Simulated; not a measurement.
# Notes on SrCd2P2

```xyz
5
Lattice="2.2528 3.9019 0.0000 -2.2528 3.9019 0.0000 0.0000 0.0000 7.4840" Properties=species:S:1:pos:R:3 pbc="T T T"
Sr    0.0000    0.0000    0.0000
Cd   -0.0002    2.6014    4.7209
Cd    0.0002    5.2024    2.7631
P    -0.0002    2.6014    1.8770
P     0.0002    5.2024    5.6070
```

Method: r2SCAN, no spin polarisation; PAW, plane waves to 500 eV, 7×7×4 Γ-centred mesh, methfessel-paxton occupations (width 0.0195 eV), atoms fixed.

Task: Is the cell too large or too small?

Result: The pressure is -4.8 GPa (compression positive), so with the atoms held at these fractions the cell would first shrink.

Task: What is the formation energy?

Result: -0.71 eV an atom against the elements' usual phases (free molecules for gases, crystals otherwise, with no correction for O₂ or N₂), so it is bound against them; other compounds may still compete. Relaxing would lower it.

Task: Where is the largest force?

Result: The largest is on P4 (and as large on other atoms): 0.38 eV/Å, components (0.00, 0.00, 0.38). It makes 71° with the line to a nearest neighbour, Cd3 at 2.75 Å.

Task: Which orbitals make up the band edges?

Result: Within 0.7 eV of the edges, the states project mainly on P p (91 %) below the gap and on Cd s (50 %), P s (17 %) and P p (14 %) above it.

Task: Give the Bader charges.

Result: Bader charges in e: Sr +1.49, Cd +0.58, P -1.32. In the mean Sr gives up most and P takes most.

Task: Is there a gap, and of what kind?

Result: The gap is 0.89 eV, direct at the points sampled. A semilocal functional usually gives too small a gap.

Task: Describe some of the short contacts.

Result: Cd–P at 2.75 Å: least valence density 0.30 e/Å³ and ELF 0.28 there. Sr–P at 3.21 Å: least valence density 0.12 e/Å³ and ELF 0.11 there, a closed-shell (ionic or weak) contact. These are pseudo-fields; inside the PAW spheres they differ from the all-electron ones.

Origin: a known structure type with other elements, at an estimated volume, so it need not be a known compound.

The run behind this (5 atoms in its input) took 60 s on one thread (processor not recorded). The program was a development build.
